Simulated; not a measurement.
## rocksalt-structured LaSb

Computed with an electronic-structure code (plane waves, PAW, 420 eV cutoff): PBE, scalar-relativistic, no spin polarisation, Γ-centred 10×10×10 mesh, 0.05 eV Gaussian smearing. The datasets are the program's generated set soft_2.

```
CELL_PARAMETERS angstrom
0.00000 3.27451 3.27451
3.27451 0.00000 3.27451
3.27451 3.27451 0.00000
ATOMIC_POSITIONS crystal
La 0.50000 0.50000 0.50000
Sb 0.00000 0.00000 0.00000
```

The start was a prototype's sites filled with these elements; the Crystallography Open Database holds the compound in this structure.

The run above is the reference. The same cell was run again with other input settings; several of them aren't fit for production, so the rows show the settings' effect and aren't properties of the material.

```tsv
keys changed	outcome	ΔE (meV/atom)	P (GPa)	gap on the mesh (eV)	cell moment (μB)	largest force component (eV/Å)	SCF iterations	rough core-seconds	new warnings
none (reference)	converged	0.0	0.0	metal	–	0.000	–	–	–
hamiltonian.hubbard: {"sites": [{"species": "La", "l": "f", "u_eff": 2.0}], "double_counting": "amf"}; basis.xc_grid: 3; scf.convergence.dr2_threshold: 1e-06	converged	–	0.0	metal	–	0.000	8	12	filled band counts differ across k points; force scf threshold loose; stress scf threshold loose
basis.ecutwfc: 420 → "350 eV"	converged	3.8	0.0	metal	–	0.000	7	5	cutoff below recommended
hamiltonian.xc: "pbe" → "lda"; basis.ecutwfc: 420 → "350 eV"	converged	–	-3.6	metal	–	0.000	7	5	cutoff below recommended
scf.occupations.method: "gaussian" → "methfessel_paxton"; scf.occupations.width: 0.05 → 0.001	converged	0.1	0.0	metal	–	0.000	6	6	–
scf.n_extra_bands: 4; scf.lower_state_search: "light"	converged	0.0	0.0	metal	–	0.000	8	7	–
```

These changes also left energy (to 0.1 meV/atom), pressure, gap, moment and forces as in the reference: scf.n_extra_bands: 8.

ΔE is the energy with the smearing extrapolated to zero. It is left out where the change alters the Hamiltonian or the spin treatment. The varied runs start from atomic densities (corrected by the program's trained start where that serves), with the default search for lower states unless a row changes it.

Q: What happens with these changes: hamiltonian.dispersion: "d3bjatm"; basis.ecutwfc: 420 → "14.7 Ry"?

A: outcome converged, P (GPa) -0.2, gap on the mesh (eV) metal, largest force component (eV/Å) 0.000, SCF iterations 7, rough core-seconds 2.8, new warnings cutoff below recommended.

The pair part of a dispersion correction pulls inward (a three-body part mostly pushes out), and in metals and ionic crystals with large ions it often overbinds.

2 further runs (cut off, refused for memory, with changed atoms or starts, or in doubt) are left out.

Of the reference: No spin–orbit coupling, a notable omission for heavy elements.

Hardware used for the timed runs behind this: 2 threads of Arm Neoverse N1. The hosts were shared with other jobs. The program was a development build.
